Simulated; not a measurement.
The calculation used an electronic-structure code, DFT PBE, scalar-relativistic, plane waves, PAW. Settings: cutoff 420 eV, Γ-centred meshes spaced at most about 0.3 Å⁻¹, and about 0.25 Å⁻¹ or finer for metals (2π included), Gaussian smearing. No spin polarisation.

These are static total energies at zero pressure.

Compare these two cells of Si4P, each relaxed at this level.

A.

```
CELL_PARAMETERS angstrom
0.00000 3.39442 17.02775
1.30696 0.00000 17.02775
1.30696 3.39442 0.00000
ATOMIC_POSITIONS crystal
Si 0.59990 0.59990 0.40010
Si 0.84990 0.84990 0.65010
Si 0.45013 0.45013 0.04987
Si 0.20013 0.20013 0.79987
Si 0.04987 0.04987 0.45013
Si 0.79987 0.79987 0.20013
Si 0.40010 0.40010 0.59990
Si 0.65010 0.65010 0.84990
P 0.00000 0.00000 0.00000
P 0.25000 0.25000 0.25000
```

B.

```
CELL_PARAMETERS angstrom
-2.76658 2.76658 2.76658
2.76658 -2.76658 2.76658
2.76658 2.76658 -2.76658
ATOMIC_POSITIONS crystal
Si 0.50000 0.50000 0.50000
Si 0.50000 0.00000 0.00000
Si 0.00000 0.00000 0.50000
Si 0.00000 0.50000 0.00000
P 0.00000 0.00000 0.00000
```

Question: Which form is favoured at zero pressure, and by what margin per atom?

Answer: A is lower, by 0.39 eV/atom. A has space group Fddd (No. 70), 15.1 Å³/atom and no gap on its mesh; B has space group Im-3m (No. 229), 16.9 Å³/atom and no gap. Counting Si atoms around P (those within 1.25 times the shortest such distance or 1.15 times the sum of covalent radii, 1.27 where that leaves under three; a plus sign parts nearer from farther groups), A has P 4+4 and B has P 8. A holds Si–Si nets (shortest 2.49 Å); in B the shortest Si–Si distance is 2.77 Å, near bonding range too. The denser one is the lower, and pressure would at first widen the difference. Even the lower one lies +0.26 eV/atom against the reference forms of the elements (uncorrected), so neither is stable at this level. Origin: A, invented, then shaken at random and relaxed again; B, invented. The lowest form computed isn't among them: it has space group C2/m (No. 12), 15.9 Å³/atom and lies 7 meV/atom below the best shown.

Cells relaxed within their symmetry can be saddle points. Some structure types and database cells were kept out of the candidates from the start, so a known form may be missing.
